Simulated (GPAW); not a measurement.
Set up this calculation in GPAW 26.7.0, as an ASE script.

```
Task                : single point
Functional          : PBE
Potentials or basis : GPAW PAW data sets (gpaw-data 1.2.1)
Cutoff              : 800 eV
Basis               : pw
k mesh              : 9 × 9 × 5
Occupations         : fermi-dirac, width 0.05 eV
Spin                : no spin polarisation
Maxiter             : 150
```

The system is CuO.

```
Cu O
1.0
     3.28802    0.00000    0.00000
    -1.64401    2.84751    0.00000
     0.00000    0.00000    5.38502
Cu O
2 2
Direct
  0.66667 0.33333 0.00000
  0.33333 0.66667 0.50000
  0.66667 0.33333 0.62520
  0.33333 0.66667 0.12520
```

Measurements of this composition are mostly on another form, of space group No. 15.

These files were run (other wordings do the same):

run.py

```python
from ase import Atoms
from ase.dft.bandgap import bandgap
from ase.io import write
from ase.units import GPa
from gpaw import GPAW, PW

atoms = Atoms(['Cu', 'Cu', 'O', 'O'],
              cell=[[3.2880244267, 0.0, 0.0],
                    [-1.6440122134, 2.8475126818, 0.0],
                    [0.0, 0.0, 5.38502486]],
              scaled_positions=[[0.6666666667, 0.3333333333, 0.0],
                                [0.3333333333, 0.6666666667, 0.5],
                                [0.6666666667, 0.3333333333, 0.6252],
                                [0.3333333333, 0.6666666667, 0.1252]],
              pbc=True)

calc = GPAW(mode=PW(800),
            xc='PBE',
            kpts={'size': (9, 9, 5), 'gamma': True},
            occupations={'name': 'fermi-dirac', 'width': 0.05},
            nbands=33,
            convergence={'density': 1e-05, 'energy': 1e-05},
            maxiter=150,
            txt='gpaw.txt')
atoms.calc = calc
energy = atoms.get_potential_energy()
forces = atoms.get_forces()
stress = atoms.get_stress()
calc.write('gs.gpw')
write('result.traj', atoms)
print(f'Energy: {energy:.6f} eV')
print('Forces (eV/A):')
print(forces.round(4))
print('Stress (GPa):', (stress / GPa).round(3))
print('Fermi level:', round(calc.get_fermi_level(), 4), 'eV')
print(f'Gap: {bandgap(calc)[0]:.4f} eV, direct: {bandgap(calc, direct=True)[0]:.4f} eV')
```

Potentials or basis: GPAW PAW data sets (gpaw-data 1.2.1), pw.

Launch:

```console
$ OMP_NUM_THREADS=1 python run.py
```

Results of the run:

* Pressure: -8.0 GPa
* Largest force: 0.075 eV/Å
* Band gap on the k mesh: none (metal or under the smearing width)

Caveat: with this Cu data set, volumes or pressures lay over 1.5 % or 2 GPa off other programs in two to four cells of ten; the run has no spin polarisation; semilocal functionals often make such compounds metallic where correlation or magnetic order opens a gap, which also shifts bond lengths.

Wall time 120 s on 1 thread of Arm Neoverse V1 (shared host), peak memory 0.25 GiB.
